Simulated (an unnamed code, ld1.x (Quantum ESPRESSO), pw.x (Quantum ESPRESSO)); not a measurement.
**Equation-of-state test of one RRKJ potential (sulfur (S))**

ld1.x (Quantum ESPRESSO) 7.5 input, shortened:

```
&input
   title='S', zed=16., rel=1, dft='PW', iswitch=3,
   config='[Ne] 3s2 3p1 3d-2'
 /
 &inputp
   pseudotype=2, tm=.false., rho0=0.02, lloc=1,
   nlcc=.true., rcore=1.00
 /
3
3S  1  0   2.00   0.00  1.45  1.45  0.0
3D  3  2  -2.00   0.05  1.30  1.30  0.0
3P  2  1   1.00   0.00  1.05  1.05  0.0
 &test
   configts(1)='3s2 3p1'
 /
```

Atomic tests: cutoffs needed: 100 Ry and 120 Ry (the cutoffs (Ry, on a coarse ladder) from which the occupation-weighted sum of valence levels, in a spherical-Bessel basis at the reference potential, stays within 10 and 1 mRy of its value at 400 Ry); ghost test: no extra level below or beside the all-electron valence levels (s, d, p, f tested) (spherical-Bessel basis up to 400 Ry, 20 bohr box); largest excitation error: +121 meV (all-electron minus pseudo) for 3s2 3p4.3, out of 7 test configurations.

Crystal test: diamond S in pw.x 7.5, no spin, 8³ k-points, Fermi–Dirac smearing 0.01 Ry, cutoffs 145/580 Ry. The reference is all-electron LAPW (unnamed code) with the same functional, mesh and smearing; V0 and B0 come from Birch–Murnaghan fits to the pressures at five volumes. Errors are pseudo minus all-electron; Δ is the rms difference of the E(V) curves that follow from these fits, minima aligned, over ±6 % about the mean V0. Mesh and smearing are coarse, so the numbers serve the comparison and aren't converged zero-temperature values; the lattice is a test structure that the element need not adopt.

| V (Å³/atom) | P all-electron (GPa) | P pseudo (GPa) |
| --- | --- | --- |
| 21.261 | 2.97 | 2.25 |
| 21.820 | 1.40 | 0.72 |
| 22.380 | 0.01 | -0.64 |
| 22.939 | -1.24 | -1.87 |
| 23.499 | -2.36 | -2.96 |

All-electron: a0 = 5.636 Å (V0 = 22.38 Å³/atom), B0 = 52.8 GPa.

Pseudopotential: mean pressure error (GPa): -0.65; a0 (Å): 5.613; a0 error (%): -0.41; B0 error (%): +2.2; Δ (meV/atom): 3.2.

Q: At the middle volume, how do free energy and pressure move when the wave cutoff is lowered (ecutrho kept at four times it)?

A:

| cutoff (Ry) | shift of F (meV/atom) | shift of P (GPa) |
| --- | --- | --- |
| 65 | +1476.7 | -22.73 |
| 87 | +327.7 | -12.00 |
| 116 | +7.6 | -0.52 |

Input at the middle volume:

```
&control
  calculation='scf', prefix='x', pseudo_dir='./', outdir='./tmp', tstress=.true., disk_io='none'
/
&system
  ibrav=0, nat=2, ntyp=1, ecutwfc=145, ecutrho=580, nbnd=14,
  occupations='smearing', smearing='fd', degauss=0.01
/
&electrons
  conv_thr=1e-09, mixing_beta=0.4, electron_maxstep=70
/
ATOMIC_SPECIES
S 1.0 S.UPF
CELL_PARAMETERS angstrom
  0.00000000 2.81808028 2.81808028
  2.81808028 0.00000000 2.81808028
  2.81808028 2.81808028 0.00000000
ATOMIC_POSITIONS crystal
S 0.0000 0.0000 0.0000
S 0.2500 0.2500 0.2500
K_POINTS automatic
8 8 8 0 0 0
```

```bash
pw.x < S.scf.in > S.scf.out
```

Lines of the output:

```
Message from routine setup:
     using ibrav=0 with symmetry is DISCOURAGED, use correct ibrav instead
     lattice parameter (alat)  =       7.5313  a.u.
     unit-cell volume          =     302.0555 (a.u.)^3
     number of electrons       =        12.00
     number of Kohn-Sham states=           14
     kinetic-energy cutoff     =     145.0000  Ry
     charge density cutoff     =     580.0000  Ry
     scf convergence threshold =      1.0E-09
     Exchange-correlation= PW
     number of k points=    29  Fermi-Dirac smearing, width (Ry)=  0.0100
     iteration #  1     ecut=   145.00 Ry     beta= 0.40
     total energy              =     -43.70810799 Ry
     estimated scf accuracy    <       2.20909507 Ry
     iteration #  2     ecut=   145.00 Ry     beta= 0.40
     total energy              =     -43.65120138 Ry
     estimated scf accuracy    <       0.31328842 Ry
     iteration #  3     ecut=   145.00 Ry     beta= 0.40
     total energy              =     -43.71878183 Ry
     estimated scf accuracy    <       0.00442048 Ry
     iteration #  4     ecut=   145.00 Ry     beta= 0.40
     total energy              =     -43.71978900 Ry
     estimated scf accuracy    <       0.00041071 Ry
     iteration #  5     ecut=   145.00 Ry     beta= 0.40
     total energy              =     -43.71987258 Ry
     estimated scf accuracy    <       0.00000970 Ry
     iteration #  6     ecut=   145.00 Ry     beta= 0.40
     total energy              =     -43.71987355 Ry
     estimated scf accuracy    <       0.00001080 Ry
     iteration #  7     ecut=   145.00 Ry     beta= 0.40
     total energy              =     -43.71987531 Ry
     estimated scf accuracy    <       0.00000002 Ry
     iteration #  8     ecut=   145.00 Ry     beta= 0.40
     total energy              =     -43.71987535 Ry
     estimated scf accuracy    <          1.0E-08 Ry
     iteration #  9     ecut=   145.00 Ry     beta= 0.40
     the Fermi energy is     5.1538 ev
!    total energy              =     -43.71987535 Ry
     estimated scf accuracy    <          2.3E-10 Ry
     smearing contrib. (-TS)   =      -0.00747331 Ry
     The total energy is F=E-TS. E is the sum of the following terms:
     one-electron contribution =      -0.92420424 Ry
     hartree contribution      =       5.64544820 Ry
     xc contribution           =     -12.01859131 Ry
     ewald contribution        =     -36.41505469 Ry
     convergence has been achieved in   9 iterations
          total   stress  (Ry/bohr**3)                   (kbar)     P=       -6.44
     Message from routine punch:
     Nothing written, as per user request (disk_io='none')
```

The run at the middle volume (29 k-points, 9 iterations) took about 93 s on one core of a shared host (Neoverse-N1, 64 threads, 498 GiB, load 36).
